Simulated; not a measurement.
Level of theory: DFT PBE, scalar-relativistic, plane waves, PAW. Cutoff 420 eV, Γ-centred meshes of about 0.25 Å⁻¹ or finer for metals and 0.3 Å⁻¹ for insulators (2π included), Gaussian smearing. No spin polarisation.

These relaxed cells of Be₃Te₂Se both derive from the wurtzite structure, more or less distorted, and differ in how Te and Se are arranged on its sites.

Cell 1.

```
CELL_PARAMETERS angstrom
5.82019 -3.35566 0.00000
5.82019 3.35566 0.00000
0.00000 0.00000 6.39534
ATOMIC_POSITIONS crystal
Be 0.16565 0.52124 0.11347
Be 0.47876 0.83435 0.11347
Be 0.85200 0.14800 0.13941
Be 0.83435 0.47876 0.61347
Be 0.52124 0.16565 0.61347
Be 0.14800 0.85200 0.63941
Te 0.83285 0.49542 0.99569
Te 0.50458 0.16715 0.99569
Te 0.49542 0.83285 0.49569
Te 0.16715 0.50458 0.49569
Se 0.16006 0.83994 0.99726
Se 0.83994 0.16006 0.49726
```

Cell 2.

```
CELL_PARAMETERS angstrom
3.88587 0.00000 0.00000
-1.94294 3.36526 0.00000
0.00000 0.00000 19.20445
ATOMIC_POSITIONS crystal
Be 0.33333 0.66667 0.11759
Be 0.33333 0.66667 0.79136
Be 0.66667 0.33333 0.96504
Be 0.66667 0.33333 0.61759
Be 0.33333 0.66667 0.46504
Be 0.66667 0.33333 0.29136
Te 0.33333 0.66667 0.66389
Te 0.66667 0.33333 0.83673
Te 0.33333 0.66667 0.33673
Te 0.66667 0.33333 0.16389
Se 0.33333 0.66667 0.00040
Se 0.66667 0.33333 0.50040
```

Task: Which of the two orders is favoured, and by what margin per atom?

Result: Cell 1 (Cmc2_1) is lower; cell 2 (P6_3mc) lies 18 meV/atom higher. Cell 1, 20.8 Å³/atom, gap 2.50 eV on its mesh: Be on a site of symmetry 1 is surrounded by 1 Se at 2.25 Å and 3 Te at 2.45 Å; Be on a site of symmetry m has 2 Se at 2.26–2.29 Å and 2 Te at 2.45 Å; Te has 4 Be at 2.45 Å; around Se lie 4 Be at 2.25–2.29 Å. Cell 2, 20.9 Å³/atom, gap 2.05 eV on its mesh: Be on its first site has 1 Se at 2.25 Å and 3 Te at 2.41 Å; Be on its second site is surrounded by 4 Te at 2.41–2.45 Å; Te on its first site has 4 Be at 2.41–2.45 Å; Se is surrounded by 4 Be at 2.25–2.34 Å; 2 more sites not described.

Spin–orbit coupling, which can matter for Te, is left out. Kohn–Sham gaps at this level usually fall short of measured ones. The missing spin–orbit coupling can work the other way here. With atoms moved at random, cell 1 came back. Cell 2 had no clear such test and can be a saddle point. Other orderings may lie lower.

Timing: 3 of the runs behind this (PBE cell relaxation; inputs of 6 to 12 atoms) took 66 s to 2.1 min of wall time each, on one thread of Intel Xeon 6975P-C (Granite Rapids). Launch command: `dft run input.yaml --threads 1 --pin off --max-ram 2560MiB --backend cpu --events-out ev --progress --plain --runs-dir out`. The hosts were shared with other jobs. The program was a development build.
